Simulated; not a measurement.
Task: a ranking of structure types by relaxed energy of GaPt3 on several prototypes, with the program through its Python package. Give the script and its output. Settings (first run): PBEsol, PAW, cutoff 272 eV, 6×6×6 k-points, Fermi-Dirac smearing of 0.1 eV.

Script `prototypes_gapt3.py`:
```python
"""GaPt3 on common prototypes, each relaxed."""

import warnings

import dft as az
import numpy as np
import spglib


def reo3(A, B, a):
    return (
        az.Lattice.cubic(a)
        .space_group(221)
        .atom(A, [0, 0, 0])
        .atom(B, [0.5, 0, 0])
    )


def fe3al(A, B, a):
    return (
        az.Lattice.fcc(a)
        .space_group(225)
        .atom(A, [0, 0, 0])
        .atom(B, [0.5, 0.5, 0.5])
        .atom(B, [0.25, 0.25, 0.25])
        .primitive()
    )


def cu3au(a_site, b_site, a):
    return (
        az.Lattice.cubic(a)
        .space_group(221)
        .atom(a_site, [0, 0, 0])
        .atom(b_site, [0, 0.5, 0.5])
    )


def compute(name, crystal, relax=True):
    calc = (
        crystal.calculation()
        .basis(20 * az.Ry, xc_grid=2)
        .functional(az.Functional.PBESOL)
        .mixing("anderson")
        .kpoints(spacing=0.26)
        .occupations("fermi_dirac", width=0.1)
        .stress()
        .band_table()
    )
    if relax:
        calc = calc.relax(force_tolerance=0.01, max_steps=60, cell=True)
    return calc.run(threads=1, pin="off")

def bulk_modulus(name, outcome, step=0.015):
    # B = -V dP/dV from the pressures of two uniformly scaled cells, atoms held at their fractions
    pressure = []
    for factor in (1 - step, 1.0, 1 + step):
        cell = az.Crystal(lattice=az.Lattice.of(outcome.lattice.cell_ang * factor ** (1 / 3)))
        for site in outcome.report["lattice"]["sites"]:
            cell = cell.atom(site["symbol"], site["position_frac"])
        pressure.append(np.trace(compute(name, cell, relax=False).report["stress_gpa"]) / 3)
    slope, bend = (pressure[0] - pressure[2]) / (2 * step), abs(pressure[0] + pressure[2] - 2 * pressure[1])
    # a jump of mesh or basis between the cells shows as a kink: no modulus then
    return float(slope) if bend < 12 * step**2 * abs(slope) + 0.15 and abs(pressure[1]) < 1.5 else float("nan")

def relaxed_twice(name, crystal):
    # the second pass draws mesh and plane waves anew for the relaxed cell
    first = compute(name, crystal)
    again = az.Crystal(lattice=az.Lattice.of(first.lattice.cell_ang))
    for site in first.report["lattice"]["sites"]:
        again = again.atom(site["symbol"], site["position_frac"])
    return compute(name, again)


def pressure_gpa(outcome):
    return float(np.trace(outcome.report["stress_gpa"]) / 3)


def space_group(outcome):
    sites = outcome.report["lattice"]["sites"]
    kinds = sorted({site["symbol"] for site in sites})
    cell = (outcome.lattice.cell_ang, [site["position_frac"] for site in sites], [kinds.index(site["symbol"]) for site in sites])
    return spglib.get_spacegroup(cell, symprec=0.01)

# starting lattice constants are rough guesses; the relaxation finds the rest
warnings.simplefilter("ignore", az.DeckWarning)

phases = {}
phases["ReO3"] = reo3("Ga", "Pt", 4.27)
phases["Fe3Al"] = fe3al("Ga", "Pt", 6.21)
phases["Cu3Au"] = cu3au("Ga", "Pt", 3.91)

done = {}
for name, crystal in phases.items():
    try:
        done[name] = relaxed_twice(name, crystal)
    except az.NonConvergedError as error:
        print(name, "did not converge:", str(error)[:120])

energy = {name: o.report["energy_sigma0_ev"] / len(o.lattice.sites) for name, o in done.items()}
lowest = min(energy.values())
rows = [(name, len(o.lattice.sites), 1000 * (energy[name] - lowest), pressure_gpa(o), space_group(o), bulk_modulus(name, o)) for name, o in done.items()]
rows.sort(key=lambda row: row[2])
print("| phase | atoms | dE (meV/atom) | P (GPa) | space group | B (GPa) |")
print("| --- | --- | --- | --- | --- | --- |")
for row in rows:
    print(f"| {row[0]} | {row[1]:d} | {row[2]:.1f} | {row[3]:.2f} | {row[4]} | {row[5]:.0f} |")
```

```console
$ python prototypes_gapt3.py
| phase | atoms | dE (meV/atom) | P (GPa) | space group | B (GPa) |
| --- | --- | --- | --- | --- | --- |
| Cu3Au | 4 | 0.0 | -0.02 | Pm-3m (221) | 270 |
| Fe3Al | 4 | 207.2 | 0.02 | Fm-3m (225) | 244 |
| ReO3 | 4 | 1721.3 | 0.03 | Pm-3m (221) | 92 |
```

The settings weren't tested for convergence. The cutoff lies under the one recommended for these potentials. Under the recommended cutoff a pressure can be off by several GPa, even in sign. For the metals among these phases the mesh is modest: differences between phases can be off by up to 40 meV an atom. Pressure is positive in compression. Spin-orbit coupling, which matters for elements this heavy, is left out. The cells are built on prototypes, so most aren't the phase found in nature. Rows bear the name of their start, and a relaxation keeps or raises the symmetry. Differences under about 40 meV an atom lie within the error of mesh and functional. The script silences the warnings on its input, which a real study should read. Timing: 110 s on 1 thread of Arm Neoverse V2, on a shared host, peak memory 0.44 GiB.
